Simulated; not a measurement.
## A defect in a wire: Al wire along [111], 6 atoms a period, Mn in place of one Al

What does the defect do to the conductance?

Program: an electronic-structure code. Level of theory: DFT PBE, plane waves, PAW; relaxation of a wire's period, in the first sound run; inputs show where later runs differ. Results are calculated unless marked as measured.

## 1. Starting point

The cell holds 6 atoms: 6 Al. Cell: a = 9.657 Å, b = 10.099 Å, c = 6.997 Å, α = 90.0°, β = 90.0°, γ = 90.0°. Vacuum lies along a and b. The structure's axis is c.

## 2. Relaxing the period

Band widths follow the bond lengths, so the wire is relaxed first. The atoms and the third cell vector are free; the box across stays fixed as vacuum. A Fermi-Dirac smearing is set since the result may be a metal. The pressure printed is a third of the stress's trace over the whole box, vacuum included; only the stress along the axis is relaxed.

input.yaml

```yaml
crystal:
  lattice:
    - [9.657, 0.0, 0.0]
    - [0.0, 10.099, 0.0]
    - [0.0, 0.0, 6.9974852626]
  atoms:
    - { symbol: Al, position: [0.352076214, 0.499982483, 0.0] }
    - { symbol: Al, position: [0.6478939, 0.499982483, 0.0] }
    - { symbol: Al, position: [0.499985057, 0.41832474, 0.333333333] }
    - { symbol: Al, position: [0.6478939, 0.663297969, 0.333333333] }
    - { symbol: Al, position: [0.499985057, 0.581640226, 0.666666667] }
    - { symbol: Al, position: [0.6478939, 0.336666997, 0.666666667] }
kpoints:
  mp_grid: { grid: [1, 1, 12] }
scf:
  occupations: { method: fermi_dirac, width: 0.05 }
hamiltonian:
  xc: pbe
relax:
  cell: { fix: [a, b, alpha, beta, gamma] }
  max_steps: 60
```

Command:

```sh
$ dft run input.yaml --threads 4 --pin off --max-ram 16384MiB --backend cpu --events-out ev --progress --plain --runs-dir out
```

Numbers of over 12 decimals in the logs are rounded to 6 here.

The program printed:

```text
Engine: dft, aarch64-unknown-linux-gnu
Pseudopotentials: kind: paw
Pseudopotential: Al, paw, valence charge 3, recommended cutoff 420 eV (normal), Al.paw
Functional definition: PBE
  parameter kappa = 0.804
  parameter beta = 0.066725
  exchange = pbe_x(kappa = kappa, mu = beta*pi^2/3)
  correlation = pbe_c(beta = beta)
Crystal: 6 atoms, lattice volume = 682.437 Å³
Basis set: ecut = 420 eV, 13355 PW (Γ), exchange–correlation on 144×144×96 points (8 copies of the dense FFT grid, shifted against one another)
Bands: 15, of which v1, the nominal top of the filled ones, is band 9 counted from 1 (8 counted from 0)
Symmetry: 2 space group operations
Space group: P2 (ITA 3), of the structure as read, at distance tolerance 8.8e-5 Å
k-points: 7 of 12
Non-local potential: Al, projectors of the file, l = 0: 2, l = 1: 2, l = 2: 1
PAW form: soft (Blöchl's): semilocal exchange-correlation on the pseudo side does not see the compensation charge
PAW one-centre angular grid: Al, 110 points (default); XC on 64 Gauss nodes
Initial density: superposition of atomic densities (neutral atoms: chi_scale 0, normalization atom), corrected by the library's trained network
Initial wavefunctions: pseudopotential atomic-orbital guess
Functional: x = pbe(κ = 0.804, μ = 0.219515), c = pbe(β = 0.066725)
SCF iter   1: F=—  HF=-3217.059343 eV  |F-HF|=—  |Δ(HF+E_count)|=         —  Δρ=1.73e-3  dr2=6.02e-2  ethr=1.77e-3  ⟨swp⟩=8.9  Hψ=827  notcnv=0
preconditioner: auto → LDOS  [metal: Δε(μ)=0.023 eV  Ē_g=4.260 eV  σ=0.050 eV  W_gap=0.12  n_scr=38 (ndim 8)  ℏωp=6.0 eV  f_vac=0.466  D(μ)=6.05/eV (n_scr^D=20)  β→1.0]
SCF iter   2: F=—  HF=-3217.048174 eV  |F-HF|=—  |Δ(HF+E_count)|=   1.12e-2  Δρ=8.00e-4  dr2=8.59e-3  ethr=3.35e-4  ⟨swp⟩=2.9  Hψ=251  notcnv=0
SCF iter   3: F=—  HF=-3217.050005 eV  |F-HF|=—  |Δ(HF+E_count)|=   1.83e-3  Δρ=2.14e-4  dr2=1.01e-3  ethr=4.77e-5  ⟨swp⟩=2.0  Hψ=202  notcnv=0
SCF iter   4: F=—  HF=-3217.050096 eV  |F-HF|=—  |Δ(HF+E_count)|=   9.18e-5  Δρ=6.28e-5  dr2=1.06e-4  ethr=5.59e-6  ⟨swp⟩=2.3  Hψ=170  notcnv=0
SCF iter   5: F=—  HF=-3217.050098 eV  |F-HF|=—  |Δ(HF+E_count)|=   1.22e-6  Δρ=2.03e-5  dr2=8.72e-6  ethr=5.89e-7  ⟨swp⟩=2.3  Hψ=166  notcnv=0
SCF iter   6: F=—  HF=-3217.050213 eV  |F-HF|=—  |Δ(HF+E_count)|=   1.16e-4  Δρ=7.43e-6  dr2=1.49e-6  ethr=4.84e-8  ⟨swp⟩=2.1  Hψ=158  notcnv=0
SCF iter   7: F=—  HF=-3217.050213 eV  |F-HF|=—  |Δ(HF+E_count)|=   6.76e-8  Δρ=2.11e-6  dr2=1.07e-7  ethr=8.26e-9  ⟨swp⟩=2.7  Hψ=171  notcnv=0
SCF iter   8: F=-3217.050213 eV  HF=-3217.050213 eV  |F-HF|=1.80e-10  |Δ(HF+E_count)|=   2.31e-9  Δρ=5.80e-7  dr2=6.91e-9  ethr=5.56e-10  ⟨swp⟩=4.1  Hψ=333  notcnv=0
SCF 1 converged in 8 iterations: F = -3217.050213 eV  dr2 = 6.91e-9
  greatest PAW one-centre occupation: 0.540 electrons in one spin orbital (limit 2), on the Al atom at site 0 (counted from 0), in its partial waves of l = 0
relax step   1: F+E_penalty+E_count = -3217.05021347 eV  Δ(F+E_penalty+E_count) = +0.000e0 eV  max|allowed force component| = 3.920e-1 eV/Å  Δτ_max = 0.0000 Å  P = -1.105 GPa  Ω = 682.437 Å³  fix = [a, b, alpha, beta, gamma]  reactions: a -0.519, b -0.512 GPa; alpha +0.004 GPa/rad  (8 SCF iters, dr2 threshold 1.00e-7 eV, accepted)
Crystal: 6 atoms, lattice volume = 649.795 Å³
Basis set: ecut = 420 eV, 12695 PW (Γ), exchange–correlation on 144×144×96 points (8 copies of the dense FFT grid, shifted against one another)
Initial density: handed on by an earlier stage of this run
Initial wavefunctions: those handed on with the density
iter 1 solved again at ethr=3.87e-4 eV; its pass at ethr=3.10e-3 eV (dr2=6.97e-2 eV) is discarded
SCF iter   1: F=—  HF=-3217.568890 eV  |F-HF|=—  |Δ(HF+E_count)|=         —  Δρ=2.02e-3  dr2=7.39e-2  ethr=3.87e-4  ⟨swp⟩=1.3  Hψ=912  notcnv=0
preconditioner: auto → LDOS  [metal: Δε(μ)=0.070 eV  Ē_g=4.497 eV  σ=0.050 eV  W_gap=0.33  n_scr=38 (ndim 8)  ℏωp=6.2 eV  f_vac=0.474  D(μ)=5.04/eV (n_scr^D=18)  β→1.0]
SCF iter   2: F=—  HF=-3217.545651 eV  |F-HF|=—  |Δ(HF+E_count)|=   2.32e-2  Δρ=1.04e-3  dr2=1.46e-2  ethr=3.87e-4  ⟨swp⟩=2.6  Hψ=216  notcnv=0
SCF iter   3: F=—  HF=-3217.545973 eV  |F-HF|=—  |Δ(HF+E_count)|=   3.22e-4  Δρ=1.71e-4  dr2=5.32e-4  ethr=8.11e-5  ⟨swp⟩=2.1  Hψ=207  notcnv=0
SCF iter   4: F=—  HF=-3217.546144 eV  |F-HF|=—  |Δ(HF+E_count)|=   1.71e-4  Δρ=4.76e-5  dr2=4.77e-5  ethr=2.96e-6  ⟨swp⟩=2.4  Hψ=168  notcnv=0
SCF iter   5: F=—  HF=-3217.546149 eV  |F-HF|=—  |Δ(HF+E_count)|=   4.94e-6  Δρ=1.92e-5  dr2=8.06e-6  ethr=2.65e-7  ⟨swp⟩=2.3  Hψ=172  notcnv=0
SCF iter   6: F=-3217.546149 eV  HF=-3217.546149 eV  |F-HF|=1.25e-7  |Δ(HF+E_count)|=   1.55e-7  Δρ=5.02e-6  dr2=2.85e-7  ethr=3.33e-9  ⟨swp⟩=4.0  Hψ=465  notcnv=0
SCF 2 converged in 6 iterations: F = -3217.546149 eV  dr2 = 2.85e-7
  greatest PAW one-centre occupation: 0.532 electrons in one spin orbital (limit 2), on the Al atom at site 0 (counted from 0), in its partial waves of l = 0
relax step   2: F+E_penalty+E_count = -3217.54614903 eV  Δ(F+E_penalty+E_count) = -4.959e-1 eV  max|allowed force component| = 1.402e-1 eV/Å  Δτ_max = 0.0483 Å  P = -0.842 GPa  Ω = 649.795 Å³  energy of the carried Pulay correction = +1.440e-3 eV  fix = [a, b, alpha, beta, gamma]  reactions: a -0.230, b -0.217 GPa; alpha +0.015 GPa/rad  (6 SCF iters, dr2 threshold 6.00e-7 eV, accepted)
Crystal: 6 atoms, lattice volume = 615.873 Å³
Basis set: ecut = 420 eV, 12049 PW (Γ), exchange–correlation on 144×144×96 points (8 copies of the dense FFT grid, shifted against one another)
iter 1 solved again at ethr=6.03e-4 eV; its pass at ethr=3.10e-3 eV (dr2=1.08e-1 eV) is discarded
SCF iter   1: F=—  HF=-3217.968302 eV  |F-HF|=—  |Δ(HF+E_count)|=         —  Δρ=2.39e-3  dr2=1.11e-1  ethr=6.03e-4  ⟨swp⟩=1.0  Hψ=903  notcnv=0
preconditioner: auto → LDOS  [metal: Δε(μ)=0.060 eV  Ē_g=4.654 eV  σ=0.050 eV  W_gap=0.29  n_scr=38 (ndim 8)  ℏωp=6.3 eV  f_vac=0.468  D(μ)=3.83/eV (n_scr^D=10)  β→1.0]
SCF iter   2: F=—  HF=-3217.939316 eV  |F-HF|=—  |Δ(HF+E_count)|=   2.90e-2  Δρ=1.12e-3  dr2=1.81e-2  ethr=6.03e-4  ⟨swp⟩=2.6  Hψ=202  notcnv=0
SCF iter   3: F=—  HF=-3217.939288 eV  |F-HF|=—  |Δ(HF+E_count)|=   2.81e-5  Δρ=2.15e-4  dr2=9.97e-4  ethr=1.00e-4  ⟨swp⟩=2.0  Hψ=201  notcnv=0
SCF iter   4: F=—  HF=-3217.939314 eV  |F-HF|=—  |Δ(HF+E_count)|=   2.65e-5  Δρ=6.62e-5  dr2=9.27e-5  ethr=5.54e-6  ⟨swp⟩=2.1  Hψ=165  notcnv=0
SCF iter   5: F=—  HF=-3217.939327 eV  |F-HF|=—  |Δ(HF+E_count)|=   1.23e-5  Δρ=2.17e-5  dr2=7.37e-6  ethr=5.15e-7  ⟨swp⟩=2.6  Hψ=159  notcnv=0
[...]
relax step  18: F+E_penalty+E_count = -3219.47992311 eV  Δ(F+E_penalty+E_count) = -2.718e-2 eV  max|allowed force component| = 1.295e-1 eV/Å  Δτ_max = 0.1461 Å  P = -0.218 GPa  Ω = 476.280 Å³  energy of the carried Pulay correction = +1.046e-2 eV  fix = [a, b, alpha, beta, gamma]  reactions: a -0.387, b -0.313 GPa; alpha -0.020 GPa/rad  (7 SCF iters, dr2 threshold 6.00e-7 eV, accepted)
relax step  19: F+E_penalty+E_count = -3219.49912676 eV  Δ(F+E_penalty+E_count) = -1.920e-2 eV  max|allowed force component| = 1.260e-1 eV/Å  Δτ_max = 0.1340 Å  P = -0.178 GPa  Ω = 482.997 Å³  energy of the carried Pulay correction = +1.007e-2 eV  fix = [a, b, alpha, beta, gamma]  reactions: a -0.463, b -0.136 GPa; alpha +0.018 GPa/rad  (7 SCF iters, dr2 threshold 6.00e-7 eV, accepted)
relax step  20: F+E_penalty+E_count = -3219.49703450 eV  Δ(F+E_penalty+E_count) = +2.092e-3 eV  max|allowed force component| = 7.136e-2 eV/Å  Δτ_max = 0.0869 Å  P = -0.287 GPa  Ω = 489.405 Å³  energy of the carried Pulay correction = +9.689e-3 eV  fix = [a, b, alpha, beta, gamma]  (6 SCF iters, dr2 threshold 6.00e-7 eV, rejected (line search))
relax step  21: F+E_penalty+E_count = -3219.50302984 eV  Δ(F+E_penalty+E_count) = -3.903e-3 eV  max|allowed force component| = 5.091e-2 eV/Å  Δτ_max = 0.0422 Å  P = -0.236 GPa  Ω = 485.225 Å³  energy of the carried Pulay correction = +9.934e-3 eV  fix = [a, b, alpha, beta, gamma]  reactions: a -0.512, b -0.163 GPa; alpha -0.018 GPa/rad  (9 SCF iters, accepted)
relax step  22: F+E_penalty+E_count = -3219.50364669 eV  Δ(F+E_penalty+E_count) = -6.168e-4 eV  max|allowed force component| = 6.330e-2 eV/Å  Δτ_max = 0.0502 Å  P = -0.185 GPa  Ω = 485.217 Å³  energy of the carried Pulay correction = +9.934e-3 eV  fix = [a, b, alpha, beta, gamma]  reactions: a -0.394, b -0.146 GPa; alpha +0.001 GPa/rad  (6 SCF iters, dr2 threshold 1.62e-7 eV, accepted)
relax step  23: F+E_penalty+E_count = -3219.50395345 eV  Δ(F+E_penalty+E_count) = -3.068e-4 eV  max|allowed force component| = 2.469e-2 eV/Å  Δτ_max = 0.0148 Å  P = -0.200 GPa  Ω = 484.947 Å³  energy of the carried Pulay correction = +9.950e-3 eV  fix = [a, b, alpha, beta, gamma]  reactions: a -0.489, b -0.110 GPa; alpha -0.008 GPa/rad  (5 SCF iters, dr2 threshold 2.50e-7 eV, accepted)
relax step  24: F+E_penalty+E_count = -3219.50419389 eV  Δ(F+E_penalty+E_count) = -2.404e-4 eV  max|allowed force component| = 2.359e-3 eV/Å  Δτ_max = 0.0061 Å  P = -0.199 GPa  Ω = 485.065 Å³  energy of the carried Pulay correction = +9.943e-3 eV  fix = [a, b, alpha, beta, gamma]  reactions: a -0.456, b -0.136 GPa; alpha -0.007 GPa/rad  (5 SCF iters, dr2 threshold 3.81e-8 eV, accepted)
Basis set: ecut = 420 eV, 9497 PW (Γ), exchange–correlation on 144×144×72 points (8 copies of the dense FFT grid, shifted against one another)
Initial wavefunctions: pseudopotential atomic-orbital guess (no wavefunctions were taken with the density)
iter 1 solved again at ethr=1.28e-6 eV; its pass at ethr=3.10e-3 eV (dr2=2.30e-4 eV) is discarded
SCF iter   1: F=—  HF=-3219.502124 eV  |F-HF|=—  |Δ(HF+E_count)|=         —  Δρ=2.53e-5  dr2=3.00e-7  ethr=1.28e-6  ⟨swp⟩=3.1  Hψ=1137  notcnv=0
eigensolver tolerance schedule: the retry pair's looser diagonalisation over-reported the residual by 766.70 of it (diagonalisation noise at 0.46 of the residual, at the tolerance the schedule requests for it); recorded, not acted on — ethr = c·dr2/N_el stays at c = 1.0e-1
preconditioner: auto → LDOS  [metal: Δε(μ)=0.083 eV  Ē_g=5.069 eV  σ=0.050 eV  W_gap=0.37  n_scr=38 (ndim 8)  ℏωp=7.2 eV  f_vac=0.436  D(μ)=2.15/eV (n_scr^D=4)  β→1.0]
SCF iter   2: F=—  HF=-3219.502294 eV  |F-HF|=—  |Δ(HF+E_count)|=   1.70e-4  Δρ=2.07e-6  dr2=7.03e-8  ethr=1.66e-9  ⟨swp⟩=3.0  Hψ=221  notcnv=0
SCF iter   3: F=—  HF=-3219.502294 eV  |F-HF|=—  |Δ(HF+E_count)|=  6.50e-10  Δρ=1.19e-6  dr2=3.02e-8  ethr=3.91e-10  ⟨swp⟩=2.1  Hψ=156  notcnv=0
SCF iter   4: F=—  HF=-3219.502294 eV  |F-HF|=—  |Δ(HF+E_count)|=   3.59e-9  Δρ=3.29e-7  dr2=1.66e-9  ethr=1.68e-10  ⟨swp⟩=1.7  Hψ=131  notcnv=0
SCF iter   5: F=—  HF=-3219.502294 eV  |F-HF|=—  |Δ(HF+E_count)|=  1.29e-10  Δρ=1.11e-7  dr2=2.98e-10  ethr=9.21e-12  ⟨swp⟩=2.1  Hψ=168  notcnv=0
SCF iter   6: F=-3219.502294 eV  HF=-3219.502294 eV  |F-HF|=1.36e-12  |Δ(HF+E_count)|=  3.05e-11  Δρ=2.57e-8  dr2=8.09e-12  ethr=1.00e-12  ⟨swp⟩=4.9  Hψ=361  notcnv=0
SCF 25 converged in 6 iterations: F = -3219.502294 eV  dr2 = 8.09e-12
relax step  25: F+E_penalty+E_count = -3219.50229374 eV  Δ(F+E_penalty+E_count) = +1.900e-3 eV  max|allowed force component| = 2.488e-3 eV/Å  Δτ_max = 0.0000 Å  P = -0.205 GPa  Ω = 485.065 Å³  fix = [a, b, alpha, beta, gamma]  reactions: a -0.461, b -0.141 GPa; alpha -0.007 GPa/rad  stress off target by 1.36e-2 GPa on what of the cell is left free  SCF on the basis re-selected at this cell (its energy is not comparable with the rows above)  (6 SCF iters)
basis re-selected at this cell: Δ(F+E_penalty+E_count) = +1.900e-3 eV, ΔP = -0.006 GPa vs the last step (what re-selecting the basis moved, of the pressure what is left beyond the Pulay correction that the steps carried, after the strain that the cell walked since its last selection, with what the two solves' SCF thresholds leave and, on support functions, any second-order correction that the steps lacked; it is no measure of the basis error at this ecutwfc). The dense FFT grid was sized anew with the basis: this SCF ran on 72×72×36 points, the steps before it on 72×72×48, so part of this shift can come from that change (see relax.cell in the input reference). [rest of the remark cut]
SCF converged after 6 iterations
Free energy (F): -3219.502294 eV
Harris-Foulkes:  -3219.502294 eV  (|F-HF|=1.36e-12)
Internal energy: -3219.483296 eV  (E = F + TS)
E sigma→0 (E₀):  -3219.492795 eV
Entropy (-TS):   -0.018997 eV (-3.166 meV/atom)
Fermi energy:    -2.069914 eV
--- Per-component energies (eV) ---
  E_band       = -91.347092
  E_kinetic    = 118.260901
  E_local      = -726.776996  (includes V_loc(G=0)·N_el)
  E_nonlocal   = 66.621629
  E_hartree    = 314.992443
  E_xc         = -226.351448
  E_vxc        = -157.206307  (∫ρ·V_xc dr)
  E_paw        = -2804.171074  (= ΣΔE_a)
  E_vpaw       = -22.231164  (= ΣTr[D̂ρ^β])
  E_aug_tail   = -0.000012  (compensation charges beyond the density's cutoff)
  E_ewald      = 37.941261
  E_smearing   = -0.018997  (= −TS)
  E_closure    = 0.000000  (closes the sum)
  Σ components = -3219.502294   (vs F -3219.502294, Δ=0.00e0)
--- Forces (eV/Å), atoms counted from 1 ---
  atom   1  Al    -0.00095254     0.00000000     0.00000000
  atom   2  Al     0.00109215    -0.00000000     0.00000000
  atom   3  Al    -0.00031673    -0.00248800     0.00001918
  atom   4  Al     0.00024652    -0.00046380     0.00171091
  atom   5  Al    -0.00031673     0.00248800    -0.00001918
  atom   6  Al     0.00024652     0.00046380    -0.00171091
  max |Σ_I F_I| component: 8.11e-7 eV/Å
--- Stress (GPa, compression-positive) ---
       -0.460688       0.000000      -0.000000
        0.000000      -0.141114       0.007261
       -0.000000       0.007261      -0.013648
  P = ⅓ Tr σ = -0.2052 GPa (-2.052 kbar)
--- Relaxed structure (24 steps of the walk, 21 accepted, 1 SCFs on fresh bases) ---
  F+E_penalty+E_count = -3219.50229374 eV   max|allowed force component| = 2.488e-3 eV/Å   (the final SCF, on the basis selected at the relaxed cell)
  cell:  # Å, volume = 485.0651 Å³
    - [9.657, 0.0, 0.0]
    - [0.0, 10.099, 0]
    - [0.0, 0, 4.973698]
  atoms:
    - { symbol: Al, position: [0.349823, 0.499982, -2.943892056097088e-19] }
    - { symbol: Al, position: [0.748744, 0.499982, -2.943892056097088e-19] }
    - { symbol: Al, position: [0.549378, 0.384891, 0.308772] }
    - { symbol: Al, position: [0.549202, 0.665821, 0.190078] }
    - { symbol: Al, position: [0.549378, 0.615074, 0.691228] }
    - { symbol: Al, position: [0.549202, 0.334144, 0.809922] }
```

It took 51 s on 4 threads of Arm Neoverse V1, shared host; peak memory 0.7 GiB.

Relaxation path (22 of 25):

| step | energy less that of the first step (eV) | largest force component (eV/Å) | pressure (GPa) | volume (Å³) |
| --- | --- | --- | --- | --- |
| 1 | 0.0000 | 0.3920 | -1.10 | 682.44 |
| 2 | -0.4959 | 0.1402 | -0.84 | 649.79 |
| 3 | -0.8891 | 0.1262 | -0.60 | 615.87 |
| 4 | -1.0578 | 0.3098 | 0.08 | 582.38 |
| 6 | -1.1079 | 0.0670 | -0.15 | 576.56 |
| 7 | -1.1430 | 0.1130 | -0.16 | 561.56 |
| 8 | -1.1984 | 0.1589 | -0.16 | 542.51 |
| 9 | -1.3022 | 0.3649 | -0.34 | 521.93 |
| 10 | -1.4376 | 0.6034 | -0.52 | 500.75 |
| 11 | -1.6761 | 0.6314 | -0.50 | 482.23 |
| 12 | -1.9042 | 0.7643 | -0.47 | 468.24 |
| 14 | -2.2808 | 0.5002 | -0.03 | 465.55 |
| 15 | -2.1771 | 1.4599 | 0.10 | 483.56 |
| 16 | -2.3568 | 0.3089 | -0.13 | 469.39 |
| 17 | -2.4025 | 0.1896 | -0.13 | 471.50 |
| 18 | -2.4297 | 0.1295 | -0.22 | 476.28 |
| 19 | -2.4489 | 0.1260 | -0.18 | 483.00 |
| 20 | -2.4468 | 0.0714 | -0.29 | 489.40 |
| 22 | -2.4534 | 0.0633 | -0.19 | 485.22 |
| 23 | -2.4537 | 0.0247 | -0.20 | 484.95 |
| 24 | -2.4540 | 0.0024 | -0.20 | 485.07 |
| 25* | -2.4521 | 0.0025 | -0.21 | 485.07 |

Relaxation steps marked * repeat the geometry before them on a plane-wave basis chosen anew for their cell, so energy and pressure can jump there. Other such steps can lie between the rows shown. Relaxation steps 5, 15, 20 were tried and not accepted.

Forces are held to the 2 operations that the run works with; a distortion that breaks them can't arise in this run.

| cell as run | before | after | change |
| --- | --- | --- | --- |
| c (Å) | 6.997 | 4.974 | -28.9 % |

The atoms that moved most (Å, along periodic axes as changes of fractional coordinates times the final cell, across vacuum about the mean position):

| atom | dx | dy | dz | length |
| --- | --- | --- | --- | --- |
| Al4 | -0.953 | 0.025 | -0.713 | 1.190 |
| Al6 | -0.953 | -0.025 | 0.713 | 1.190 |
| Al2 | 0.974 | 0.000 | 0.000 | 0.974 |
| Al5 | 0.477 | 0.338 | 0.122 | 0.597 |
| Al3 | 0.477 | -0.338 | -0.122 | 0.597 |
| Al1 | -0.022 | 0.000 | 0.000 | 0.022 |

The relaxed structure:

```xyz
6
Lattice="9.6570 0.0000 0.0000 0.0000 10.0990 0.0000 0.0000 0.0000 4.9737" Properties=species:S:1:pos:R:3
Al    3.3782    5.0493    0.0000
Al    7.2306    5.0493    0.0000
Al    5.3053    3.8870    1.5357
Al    5.3036    6.7241    0.9454
Al    5.3053    6.2116    3.4380
Al    5.3036    3.3745    4.0283
```

This step gave:

```yaml
energy_at_zero_smearing: -3219.4928 eV
cell_length_along_the_wire: 4.974 Å
```

The cell's length comes to 4.974 Å with spin left out. That is -29 % against the start, more than a small adjustment. 2 contacts a cell pass between under 1.1 and over 1.27 times the sum of covalent radii, so the wire has rearranged from the shape that names it.

(Continued in part 2 of 4.)

[Logs are printed without paths, hosts, clocks, repeated set-up lines and the standing remarks that a program may print on its own settings, such as how far it seeks lower states.]

[Hosts, paths, dates, database ids (printed as entryN), source tags and the programs' standing remarks are cut or masked in the printed files.]
